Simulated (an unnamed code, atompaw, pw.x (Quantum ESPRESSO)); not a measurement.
## From atom to crystal: PAW (atompaw) potential for Cl

| Item | Value |
| --- | --- |
| Element | Cl |
| Generator | atompaw 4.2.0.5 |
| Type | PAW |
| Functional | PBE |
| Relativity | scalar-relativistic |
| Frozen core | [Ne] |
| Valence charge | 7 |
| Reference configuration | 3s2 3p5 |
| Partial waves | 3s (bound): rc 1.55 bohr; 3s channel at 1.4 Ry: rc 1.55 bohr; 3p (bound): rc 1.55 bohr; 3p channel at -0.3 Ry: rc 1.55 bohr; 3d channel at 0.25 Ry: rc 1.40 bohr |
| Local potential | ultrasoft scheme with l = 3 at 0 Ry, radius 0.76 bohr |
| Core correction | smooth core density matched at 1.50 bohr |
| Augmentation charge | sinc compensation charge, radius 1.55 bohr; PAW radius 1.55 bohr; waves and projectors: custom rrkj gramschmidtortho |

Atomic tests: cutoffs needed: 25 Ry and 35 Ry (the cutoffs (Ry, on a coarse ladder) from which the occupation-weighted sum of valence levels, in a spherical-Bessel basis at the reference potential, stays within 10 and 1 mRy of its value at 400 Ry); ghost test: no extra level below or beside the all-electron valence levels (s, p, d, f tested) (spherical-Bessel basis up to 400 Ry, 20 bohr box); lowest eigenvalue of the overlap operator: 0.27 (s channel).

Crystal test: fcc Cl in pw.x 7.5, no spin, 13³ k-points, Fermi–Dirac smearing 0.01 Ry, cutoffs 45/450 Ry. The reference is all-electron LAPW (unnamed code) with the same functional, mesh and smearing; V0 and B0 come from Birch–Murnaghan fits to the pressures at five volumes. Errors are pseudo minus all-electron; Δ is the rms difference of the E(V) curves that follow from these fits, minima aligned, over ±6 % about the mean V0. Mesh and smearing are coarse, so the numbers serve the comparison and aren't converged zero-temperature values; the lattice is a test structure that the element need not adopt.

```tsv
V (Å³/atom)	P all-electron (GPa)	P pseudo (GPa)
20.679	1.52	1.52
21.223	0.66	0.67
21.767	-0.06	-0.06
22.311	-0.67	-0.67
22.855	-1.19	-1.19
```

All-electron: a0 = 4.429 Å (V0 = 21.72 Å³/atom), B0 = 26.9 GPa.

Pseudopotential: mean pressure error (GPa): +0.00; a0 (Å): 4.429; a0 error (%): +0.00; B0 error (%): -0.1; Δ (meV/atom): 0.0.

Problem. At the middle volume, how do free energy and pressure move when the wave cutoff is lowered (ecutrho held at 450 Ry)?

Solution.

| cutoff (Ry) | shift of F (meV/atom) | shift of P (GPa) |
| --- | --- | --- |
| 20 | +261.1 | -6.35 |
| 27 | +46.4 | -1.47 |
| 36 | +2.8 | -0.17 |

Input at the middle volume:

```
&control
  calculation='scf', prefix='x', pseudo_dir='./', outdir='./tmp', tstress=.true., disk_io='none'
/
&system
  ibrav=0, nat=1, ntyp=1, ecutwfc=45, ecutrho=450, nbnd=11,
  occupations='smearing', smearing='fd', degauss=0.01
/
&electrons
  conv_thr=1e-09, mixing_beta=0.4, electron_maxstep=70
/
ATOMIC_SPECIES
Cl 1.0 Cl.UPF
CELL_PARAMETERS angstrom
  0.00000000 2.21610089 2.21610089
  2.21610089 0.00000000 2.21610089
  2.21610089 2.21610089 0.00000000
ATOMIC_POSITIONS crystal
Cl 0.0000 0.0000 0.0000
K_POINTS automatic
13 13 13 0 0 0
```

```bash
pw.x < Cl.scf.in > Cl.scf.out
```

Lines of the output:

```
Message from routine setup:
     using ibrav=0 with symmetry is DISCOURAGED, use correct ibrav instead
     lattice parameter (alat)  =       5.9225  a.u.
     unit-cell volume          =     146.8910 (a.u.)^3
     number of electrons       =         7.00
     number of Kohn-Sham states=           11
     kinetic-energy cutoff     =      45.0000  Ry
     charge density cutoff     =     450.0000  Ry
     scf convergence threshold =      1.0E-09
     Exchange-correlation= SLA PW PBX PBC
     number of k points=    84  Fermi-Dirac smearing, width (Ry)=  0.0100
     negative rho (up, down):  4.328E-05 0.000E+00
     iteration #  1     ecut=    45.00 Ry     beta= 0.40
     negative rho (up, down):  3.690E-05 0.000E+00
     total energy              =     -79.26949095 Ry
     estimated scf accuracy    <       0.00022159 Ry
     iteration #  2     ecut=    45.00 Ry     beta= 0.40
     negative rho (up, down):  3.123E-05 0.000E+00
     total energy              =     -79.26955386 Ry
     estimated scf accuracy    <       0.00003054 Ry
     iteration #  3     ecut=    45.00 Ry     beta= 0.40
     negative rho (up, down):  2.333E-05 0.000E+00
     total energy              =     -79.26958578 Ry
     estimated scf accuracy    <       0.00000651 Ry
     iteration #  4     ecut=    45.00 Ry     beta= 0.40
     negative rho (up, down):  2.164E-05 0.000E+00
     total energy              =     -79.26958772 Ry
     estimated scf accuracy    <       0.00000029 Ry
     iteration #  5     ecut=    45.00 Ry     beta= 0.40
     negative rho (up, down):  2.092E-05 0.000E+00
     total energy              =     -79.26958803 Ry
     estimated scf accuracy    <       0.00000005 Ry
     iteration #  6     ecut=    45.00 Ry     beta= 0.40
     negative rho (up, down):  2.091E-05 0.000E+00
     total energy              =     -79.26958804 Ry
     estimated scf accuracy    <          1.6E-09 Ry
     iteration #  7     ecut=    45.00 Ry     beta= 0.40
     negative rho (up, down):  2.077E-05 0.000E+00
     the Fermi energy is     2.8076 ev
!    total energy              =     -79.26958805 Ry
     estimated scf accuracy    <          6.6E-10 Ry
     smearing contrib. (-TS)   =      -0.00831990 Ry
     The total energy is F=E-TS. E is the sum of the following terms:
     one-electron contribution =       0.09720434 Ry
     hartree contribution      =       3.61312694 Ry
     xc contribution           =      -5.78384101 Ry
     ewald contribution        =     -26.82279093 Ry
     one-center paw contrib.   =     -50.36496749 Ry
     convergence has been achieved in   7 iterations
     negative rho (up, down):  2.077E-05 0.000E+00
          total   stress  (Ry/bohr**3)                   (kbar)     P=       -0.57
     Message from routine punch:
     Nothing written, as per user request (disk_io='none')
```

The run at the middle volume (84 k-points, 7 iterations) took about 12 s on one core of a shared host (Intel(R) Xeon(R) Platinum 8259CL CPU @ 2.50GHz, 96 threads, 755 GiB, load 46).
